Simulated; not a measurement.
# Pressure against volume: EuN

```cif
data_structure
_symmetry_space_group_name_H-M 'P 1'
_symmetry_Int_Tables_number 1
_cell_length_a 3.8103
_cell_length_b 3.8103
_cell_length_c 3.8103
_cell_angle_alpha 60.000
_cell_angle_beta 60.000
_cell_angle_gamma 60.000
_cell_volume 39.12
loop_
_atom_site_label
_atom_site_type_symbol
_atom_site_fract_x
_atom_site_fract_y
_atom_site_fract_z
_atom_site_occupancy
Eu1 Eu 0.00000 0.00000 0.00000 1
N1 N 0.25000 0.25000 0.25000 1
```

The runs use the primitive cell with vectors (0.000, 2.694, 2.694), (2.694, 0.000, 2.694), (2.694, 2.694, 0.000) Å, to which the k mesh refers.

The structure comes from a relaxation in the same program, started in the zincblende type, and has space group F-43m. Whether it is a known phase or the ground state wasn't checked.

Where the f shell is localised, expect the real compound to differ from this run without U.

Other magnetic orders may lie lower; this is the state that the run reached.

Spin–orbit coupling is left out, though it moves levels of the heavy atoms by tenths of an eV or more.

Methods: DFT, PBE, all-electron LAPW, scalar-relativistic; DFT, PBE, PAW with the program's default frozen-core files, scalar-relativistic.

For LAPW: a Γ-centred 12×12×12 k mesh, Fermi–Dirac smearing of 0.08 eV, basis error target 0.25 meV/atom, spin-polarised from start moments Eu1 7 μB. PAW takes a cutoff of 420 eV at this cell. The runs share mesh, smearing and spin set-up. Plane-wave (PAW) pressures include the program's estimate of the Pulay term.

The cell above is scaled evenly, with fractional coordinates and shape held.

```tsv
V/V(cell)	V (Å³/atom)	P, LAPW (GPa)	P, PAW (GPa)	moment, LAPW (μB)	free energy over the lowest listed, PAW (meV/atom)
0.9405	18.394	5.96	5.80	6.00	20.0
0.9700	18.971	2.85	2.70	6.00	4.8
1.0000	19.558	0.14	0.00	6.00	0.0
1.0300	20.144	-2.18	-2.31	6.00	4.4
1.0600	20.731	-4.16	-4.29	6.00	16.6
```

Problem. What do Birch–Murnaghan fits to the pressures give?

Solution. LAPW: V0 = 19.59 Å³/atom, B0 = 83 GPa, B0′ = 4.2; PAW: V0 = 19.56 Å³/atom, B0 = 83 GPa, B0′ = 4.2.

PAW's V0 lies -0.17 % from the all-electron value and its B0 0.5 %. Symmetry fixes shape and coordinates here, so this is the relaxed modulus.

Timing: 10 timed runs behind this (inputs of 2 atoms) needed 13 s to 1.9 min of wall time each (median 70 s), on one thread (processor not recorded). Launch command: `dft run input.yaml --threads 1 --pin off --max-ram 3072MiB --backend cpu --events-out ev --progress --plain --runs-dir out`. The program was a development build.
